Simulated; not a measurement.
What relativity does to LuAs

```
Lu As
1.0
     0.00000    2.84851    2.84851
     2.84851    0.00000    2.84851
     2.84851    2.84851    0.00000
Lu As
1 1
Direct
  0.50000 0.50000 0.50000
  0.00000 0.00000 0.00000
```

The cell comes from a relaxation on PAW files under the same functional, begun from a database entry that needn't be the ground state.

All-electron LAPW under PBE, with a Γ-centred 13×13×13 k mesh, Fermi–Dirac smearing of 0.05 eV, no spin polarisation. The basis error target is 0.5 meV/atom. The same cell is solved at each level of relativity (Schrödinger's equation, the scalar-relativistic one, Dirac's), and each level may then relax the cell.

The elements are taken as As grey As, Lu hcp, each relaxed on PAW files under the same functional and computed by the same method as the compound; zero-point and thermal terms are left out. PBE lacks dispersion, which leaves layered or molecular solids underbound, be they references or the compound itself. Formation energies keep the scalar-relativistic cells of compound and elements, so at the other levels neither side is at rest.

| level | P at the cell (GPa) | gap (eV) | ΔE(formation) at the fixed cells (eV/atom) | relaxed V (Å³/atom) |
| --- | --- | --- | --- | --- |
| scalar-relativistic | -0.01 | 0.00 | -1.435 | 23.11 |
| non-relativistic | ? | 0.00 | -1.610 | 24.17 |
| with spin–orbit coupling | -0.26 | 0.00 | -1.434 | 23.04 |

(1) What belongs in the row "non-relativistic", column "P at the cell (GPa)"?

(2) Does scalar relativity shrink or swell this crystal?

(3) How do the Löwdin populations move when relativity is switched off?

Answers

(1) 3.78.

(2) It shrinks it by 4.4 % in volume against the non-relativistic cell.

(3) Lu 6s 0.48 → 0.44, Lu 5d 2.12 → 2.15 electrons an atom. The projections hold only the shells that the free atoms fill, so charge of other character is partly counted to these shells and partly left out.

Time and hardware: 6 timed runs behind this (inputs of 2 atoms) took 33 s to 12 min of wall time each (median 63 s), on one thread of Intel Xeon Platinum 8488C (Sapphire Rapids). Launch command: `dft run input.yaml --threads 1 --pin off --max-ram 2048MiB --backend cpu --events-out ev --progress --plain --runs-dir out`. The hosts were shared, and the program was a development build.
